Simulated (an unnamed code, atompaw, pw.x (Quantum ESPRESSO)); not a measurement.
# Er: does the PAW (atompaw) potential hold in the solid?

Er (Z = 68), PAW, made with atompaw 4.2.0.5 (PBEsol, scalar-relativistic). Core [Kr] 4d10, reference 4f12 5s2 5p6 5d0 6s2 6p0. Waves: 5s (bound); 6s (bound); 5p (bound); 6p (bound, empty); 5d (bound, empty); 5d channel at 0.35 Ry; 4f (bound); 4f channel at 0.3 Ry. Local part: troulliermartins scheme with l = 4 at 0.5 Ry, radius 2.50 bohr. Core correction: smooth core density matched at 1.55 bohr. Augmentation charge: sinc compensation charge, radius 2.80 bohr; PAW radius 3.00 bohr; waves and projectors: bloechl.

Atomic tests: cutoffs needed: 35 Ry and 40 Ry (the cutoffs (Ry, on a coarse ladder) from which the occupation-weighted sum of valence levels, in a spherical-Bessel basis at the reference potential, stays within 10 and 1 mRy of its value at 400 Ry); ghost test: no extra level below or beside the all-electron valence levels (s, p, d, f tested) (spherical-Bessel basis up to 400 Ry, 20 bohr box); lowest eigenvalue of the overlap operator: 0.02 (d channel).

Crystal test: bcc Er in pw.x 7.5, no spin, 12³ k-points, Fermi–Dirac smearing 0.01 Ry, cutoffs 50/500 Ry. The reference is all-electron LAPW (unnamed code) with the same functional, mesh and smearing; V0 and B0 come from Birch–Murnaghan fits to the pressures at five volumes. Errors are pseudo minus all-electron; Δ is the rms difference of the E(V) curves that follow from these fits, minima aligned, over ±6 % about the mean V0. Mesh and smearing are coarse, so the numbers serve the comparison and aren't converged zero-temperature values; the lattice is a test structure that the element need not adopt. Spin polarisation and strong correlation are left out, which matters for this element.

| V (Å³/atom) | P all-electron (GPa) | P pseudo (GPa) |
| --- | --- | --- |
| 30.048 | 1.19 | 2.22 |
| 30.838 | 0.56 | 1.54 |
| 31.629 | -0.00 | 0.93 |
| 32.420 | -0.51 | 0.44 |
| 33.210 | -0.95 | -0.05 |

All-electron: a0 = 3.984 Å (V0 = 31.62 Å³/atom), B0 = 21.2 GPa.

Pseudopotential: mean pressure error (GPa): +0.96; a0 (Å): 4.047; a0 error (%): +1.57; B0 error (%): -13.4; Δ (meV/atom): 6.6. This is a poor potential for the solid. The logarithmic derivative shows an extra or strongly shifted pseudo pole above the reference energy (d near 1.59 Ry).

At the middle volume, how do free energy and pressure move when the wave cutoff is lowered (ecutrho held at 500 Ry)?

```json
{"cutoff (Ry)": "22", "shift of F (meV/atom)": "+1496.3", "shift of P (GPa)": "-21.84"}
{"cutoff (Ry)": "30", "shift of F (meV/atom)": "+243.8", "shift of P (GPa)": "-5.30"}
{"cutoff (Ry)": "40", "shift of F (meV/atom)": "+15.1", "shift of P (GPa)": "-0.49"}
```

The 8 pw.x runs together took about 13 min on one core of a shared server CPU.
